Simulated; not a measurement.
Theory: DFT PBE, scalar-relativistic, plane waves, PAW. Settings: cutoff 420 eV, Γ-centred meshes spaced at most about 0.3 Å⁻¹, and about 0.25 Å⁻¹ or finer for metals (2π included), Gaussian smearing. No spin polarisation in the final relaxations.

All energies are static (0 K, no zero-point motion). All come from trial cells, and lower structures may exist.

Question: Order these relaxed structures of Be₃F₂ by energy, lowest first, with the energy over the lowest of them.
1.

```xyz
5
Lattice="2.2651 1.3078 3.0478 -2.2651 1.3078 3.0478 0.0000 -2.6155 3.0478" Properties=species:S:1:pos:R:3 pbc="T T T"
Be   -1.0479    1.3078    3.0478
Be   -0.6086   -1.5614    3.0478
Be    1.6565    0.2536    3.0478
F     0.0000    0.0000    3.2609
F     0.0000    0.0000    5.8825
```

2.

```xyz
5
Lattice="1.2396 0.7157 12.2539 -1.2396 0.7157 12.2539 0.0000 -1.4314 12.2539" Properties=species:S:1:pos:R:3 pbc="T T T"
Be    0.0000    0.0000   29.6845
Be    0.0000    0.0000    7.0771
Be    0.0000    0.0000    0.0000
F     0.0000    0.0000   20.2290
F     0.0000    0.0000   16.5326
```

3.

```xyz
5
Lattice="4.0474 0.0000 0.0000 -2.0237 3.5051 0.0000 0.0000 0.0000 6.1932" Properties=species:S:1:pos:R:3 pbc="T T T"
Be    2.0237    0.0000    0.0000
Be   -1.0118    1.7526    0.0000
Be    1.0118    1.7526    0.0000
F     0.0000    0.0000    1.1515
F     0.0000    0.0000    5.0417
```

Answer: 2 (0 meV/atom), 1 (356 meV/atom), 3 (755 meV/atom). Forms: 2 R-3m; 1 R32; 3 P6/mmm. Counting F atoms around Be (those within 1.25 times the shortest such distance or 1.15 times the sum of covalent radii; a plus sign parts nearer from farther groups; the shortest distance is added where it is long for a bond; a slash parts the counts of unlike sites): cell 2 has Be 3/6+6 from 4.5 Å; cell 1 has Be 2; cell 3 has Be 4 from 2.3 Å.

No dispersion correction is applied, so the spacing and binding between layers, chains or molecules are poorly described (R-3m, R32, P6/mmm), and this can change margins and order among such cells. Cells relaxed within their symmetry can be saddle points. Some candidate types were left out of the draw beforehand, so a known form may be missing.

Timing: 3 of the runs behind this (PBE cell relaxation; inputs of 5 atoms) needed 11 to 84 s of wall time each, on one thread of Arm Neoverse V2. Launch command: `dft run input.yaml --threads 1 --pin off --max-ram 2560MiB --backend cpu --events-out ev --progress --plain --runs-dir out`. The hosts were shared with other jobs. The program was a development build.
